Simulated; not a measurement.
AlP built on the wurtzite prototype, relaxed with r2SCAN. The symmetry is P6_3mc (No. 186, hexagonal); a = 3.867 Å, c = 6.352 Å in the conventional setting, 20.56 Å³ an atom. Al is surrounded by 4 P at 2.37–2.38 Å; P is surrounded by 4 Al at 2.37–2.38 Å.

The axes x, y and z are those of this cell:
```yaml
crystal:
  lattice:
    - [3.86657, 0.00000, 0.00000]
    - [-1.93328, 3.34855, 0.00000]
    - [0.00000, 0.00000, 6.35211]
  atoms:
    - { symbol: Al, position: [0.33333, 0.66667, 0.00016] }
    - { symbol: Al, position: [0.66667, 0.33333, 0.50016] }
    - { symbol: P, position: [0.33333, 0.66667, 0.37484] }
    - { symbol: P, position: [0.66667, 0.33333, 0.87484] }
```

Unstrained: With PBE the valence top lies at Γ and the conduction bottom at M, 1.951 eV higher; the smallest vertical gap, at Γ, is 2.409 eV. The r2SCAN gap is indirect, 2.300 eV (Γ to M), below the direct gap of 2.912 eV at Γ. HSE06 gives an indirect gap of 2.668 eV, from Γ to M; the least direct gap is 3.226 eV at Γ. Meshes: PBE 12×12×4, r2SCAN 12×12×4, HSE06 6×6×4. Strains are changes of length per length, and xy shears are angles. After each strain the atoms were relaxed again with r2SCAN within the symmetry that the strain leaves, so tilts or polar shifts that break it weren't tested; points keep the names that they have in the unstrained zone. All values are calculated for a non-magnetic cell, which may be hypothetical.

Task: Apply isotropic -1.5 % on every length. How far does the gap move, against the unstrained cell?

Result: PBE: the gap goes from 1.951 to 1.904 eV (-0.047 eV); with r2SCAN the top three valence levels at Γ, grouped 2+1 from the top over 126 meV, become 2+1 over 136 meV. r2SCAN: the gap goes from 2.300 to 2.259 eV (-0.041 eV). HSE06: the gap goes from 2.668 to 2.626 eV (-0.042 eV). The r2SCAN energy rises by 12.3 meV an atom.

Task: Estimate what epitaxial +3.0 % in the xy plane, free normal strain -1.33 % does to the gap.

Result: PBE: the gap goes from 1.951 to 1.703 eV (-0.248 eV); with r2SCAN the top three valence levels at Γ, grouped 2+1 from the top over 126 meV, become 1+2 over 173 meV. r2SCAN: the gap goes from 2.300 to 2.029 eV (-0.271 eV). HSE06: the gap goes from 2.668 to 2.414 eV (-0.254 eV). The r2SCAN energy rises by 22.5 meV an atom.

Task: Estimate what xy shear, engineering strain (angle) +5.0 % does to the gap.

Result: PBE: the gap goes from 1.951 to 1.493 eV (-0.458 eV); the M points, equivalent before, split by 619 meV, and the conduction bottom lies at those like (1/2, 1/2, 0); with r2SCAN the top three valence levels at Γ, grouped 2+1 from the top over 126 meV, become 1+1+1 over 318 meV. r2SCAN: the gap goes from 2.300 to 1.818 eV (-0.482 eV); the M points, equivalent before, split by 651 meV, and the conduction bottom lies at those like (1/2, 1/2, 0). HSE06: the gap goes from 2.668 to 2.191 eV (-0.477 eV); the M points, equivalent before, split by 644 meV, and the conduction bottom lies at those like (1/2, 1/2, 0). The r2SCAN energy rises by 8.2 meV an atom.

The meshes of the hybrids are coarse, so their gaps aren't converged to the digits shown.

The splittings at Γ are without spin-orbit coupling, which regroups them where it is of like size or larger.

Wall time of the runs with 4 atoms in the input: PBE single point (4 runs), 4 to 15 s each; r2SCAN single point (4 runs), 9.5 to 34 s each; HSE06 single point (4 runs), 72 s to 2.3 min each. They ran on 4 threads of Arm Neoverse N1. Launch command: `dft run input.yaml --threads 4 --pin off --max-ram 4608MiB --backend cpu --events-out ev --progress --plain --runs-dir out`. This isn't a like-for-like benchmark. The hosts were shared, and the program was a development build.
